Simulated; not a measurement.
# Two states of Ni3TeO6

```xyz
10
Lattice="5.1322 0.0000 0.0000 2.5649 4.4272 0.0000 0.0000 0.0000 16.1184" Properties=species:S:1:pos:R:3 pbc="T T T"
Te    4.9829    2.8809    0.7964
Ni    2.3078    1.3618    2.6407
Ni    7.4897    4.2815    3.3006
Ni    7.6066    4.3567    0.4314
O     5.6758    4.4012    4.2014
O     3.0653    2.7460    4.1747
O     0.8739    1.3326    4.2423
O     3.9761    4.2781    1.7897
O     4.1696    1.2928    1.8094
O     6.6368    2.9721    1.8267
```

Single point with r2SCAN, with U_eff = 5.46 eV on Ni d (all-electron-ortho-atomic projectors). Cutoff 500 eV, PAW datasets, 4×4×1 Γ-centred k mesh, fermi-dirac filling (width 0.1 eV).

State A: Ni2 up, Ni3 up, Ni4 down, O5 down, O6 down, O7 down (collinear spin). State B: Ni2 up, Ni3 up, Ni4 up, O5 down, O6 down, O7 down (collinear spin).

**Question.** Which state is lower, and how do they differ?

**Answer.** State A is lower by 1.2 meV an atom at zero smearing; in free energy at this smearing B lies +1.8 meV an atom from A. So small a gap isn't resolved on this mesh where a state is a metal.

```
state  free energy (meV/atom)  largest moment in a small sphere (μB)  net moment (μB/cell)  gap on mesh (eV)  pressure (GPa)  largest force (eV/Å)
    A                     0.0                                   1.69                  0.91             metal            -1.8                  3.77
    B                     1.8                                   1.69                  1.87              0.12            -1.8                  3.81
```

Origin: a slab in vacuum, so it need not be a known compound. Caveats: the exchange-correlation potential is rough where the density is thin; another magnetic order, which this cell may not hold, can open a gap; the k mesh is coarse if the cell is a metal; atoms or cell far from equilibrium; stress is the mean over slab and vacuum; the gap is not wide against the smearing.

Timing: of two timed runs behind this (inputs of 10 atoms), the shorter needed 3.9 min of wall time and the longer 4.6 min, on 2 threads of Arm Neoverse V1. Launch command: `dft run input.yaml --threads 2 --pin off --max-ram 5120MiB --backend cpu --events-out ev --progress --plain --runs-dir out`. The hosts were shared, and the program was a development build.
